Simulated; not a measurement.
The calculation used an electronic-structure code, DFT PBE, scalar-relativistic, plane waves, PAW. Settings: cutoff 420 eV, Γ-centred meshes spaced at most about 0.3 Å⁻¹, and about 0.25 Å⁻¹ or finer for metals (2π included), Gaussian smearing. No spin polarisation.

Each guess is relaxed in cell and atoms at zero pressure, on a coarse mesh first where it starts far from rest and then on a converged one. The steps can't lower the symmetry of the start, but it can rise. Energies are static (0 K, no zero-point motion).

Two unrelaxed guesses for Be₄Se:

A.

```yaml
crystal:
  lattice:
    - [3.60427, 0.00000, 0.00000]
    - [0.00000, 3.60427, 0.00000]
    - [0.00000, 0.00000, 4.23823]
  atoms:
    - { symbol: Be, position: [0.28977, 0.00000, 0.90448] }
    - { symbol: Be, position: [0.71023, 0.00000, 0.90448] }
    - { symbol: Be, position: [0.00000, 0.71023, 0.09552] }
    - { symbol: Be, position: [0.00000, 0.28977, 0.09552] }
    - { symbol: Se, position: [0.00000, 0.00000, 0.50000] }
```

B.

```yaml
crystal:
  lattice:
    - [3.01747, -3.16855, 0.00000]
    - [3.01747, 3.16855, 0.00000]
    - [0.00000, 0.00000, 2.70959]
  atoms:
    - { symbol: Be, position: [0.81060, 0.18940, 0.50000] }
    - { symbol: Be, position: [0.18940, 0.81060, 0.50000] }
    - { symbol: Be, position: [0.28520, 0.28520, 0.00000] }
    - { symbol: Be, position: [0.71480, 0.71480, 0.00000] }
    - { symbol: Se, position: [0.00000, 0.00000, 0.00000] }
```

**Question.** Where do they end, and which end is lower?

**Answer.** B ends lower, by 112 meV/atom. A: P-4m2 at 11.0 Å³/atom → P-4m2 at 19.2 Å³/atom; B: Cmmm at 10.4 Å³/atom → Cmmm at 12.4 Å³/atom. Counting Be atoms around Se (those within 1.25 times the shortest such distance or 1.15 times the sum of covalent radii, 1.27 where that leaves under three), the end of A has Se 4 and the end of B has Se 6. End of A. Conventional cell: a = 4.235 Å, c = 5.351 Å. Around Be lie 4 Be at 2.09–2.20 Å and 1 Se at 2.16 Å; around Se lie 4 Be at 2.16 Å. End of B. Conventional cell: a = 5.356 Å, b = 6.718 Å, c = 3.458 Å. Around Be on a site of symmetry 2mm lie 1 Be at 1.92 Å, 4 Be at 2.25 Å and 2 Se at 2.44 Å; Be on a site of symmetry m2m is surrounded by 5 Be at 2.12–2.25 Å, 1 Se at 2.30 Å and 2 Se at 2.88 Å; around Se lie 2 Be at 2.30 Å, 4 Be at 2.44 Å and 4 Be at 2.88 Å.

Cells without such a test can be saddle points. Shaken at random and relaxed again, the end of A falls into a cell with space group C222_1 (No. 20), 0.31 eV/atom lower and the lowest form computed, so it is a saddle point or a shallow minimum. Even the lowest of the cells shown lies +0.47 eV/atom against the elements. Some structure types and database cells were kept out of the candidates from the start, so a known form may be missing.
